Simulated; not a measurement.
Computed with an electronic-structure code, DFT PBE, scalar-relativistic, plane waves, PAW. All cells share a 420 eV cutoff and Γ-centred k meshes spaced at most about 0.3 Å⁻¹ (about 0.25 or finer for metals, 2π included). No spin polarisation.

All energies are static (0 K, no zero-point motion).

Compare these two cells of BiBr2, each relaxed at this level.

A.

```
CELL_PARAMETERS angstrom
0.00000 3.67513 3.67513
3.67513 0.00000 3.67513
3.67513 3.67513 0.00000
ATOMIC_POSITIONS crystal
Bi 0.50000 0.50000 0.50000
Br 0.25000 0.25000 0.25000
Br 0.75000 0.75000 0.75000
```

B.

```
CELL_PARAMETERS angstrom
-1.81464 1.81464 7.40486
1.81464 -1.81464 7.40486
1.81464 1.81464 -7.40486
ATOMIC_POSITIONS crystal
Bi 0.00000 0.00000 0.00000
Br 0.63029 0.63029 0.00000
Br 0.36971 0.36971 0.00000
```

Problem. Which is lower in energy, and by how much?

Solution. A is lower, by 80 meV/atom. A has the fluorite type, space group Fm-3m (No. 225), 33.1 Å³/atom and no gap on its mesh; B has space group I4/mmm (No. 139), 32.5 Å³/atom and no gap. In A, Bi is surrounded by 8 Br at 3.18 Å; Br has 4 Bi at 3.18 Å and 6 Br at 3.68 Å. In B, around Bi lie 8 Br at 3.21 Å and 4 Bi at 3.63 Å; Br is surrounded by 4 Bi at 3.21 Å, 4 Br at 3.63 Å and 1 Br at 3.86 Å. Both come from invented guesses. The lowest form computed isn't among them: it has space group P4_2/nmc (No. 137), 39.9 Å³/atom and lies 96 meV/atom below the best shown.

Weakly bound directions are ill-defined at this level, which has no dispersion term (I4/mmm), and this can change margins and order among such cells. Spin–orbit coupling, which can matter for Bi, is left out. In Fm-3m, I4/mmm an odd number of electrons in the primitive cell allows no gap without spin; a larger cell or a magnetic state could open one. Cells relaxed within their symmetry can be saddle points. Some structure types and database cells were kept out of the candidates from the start, so a known form may be missing.
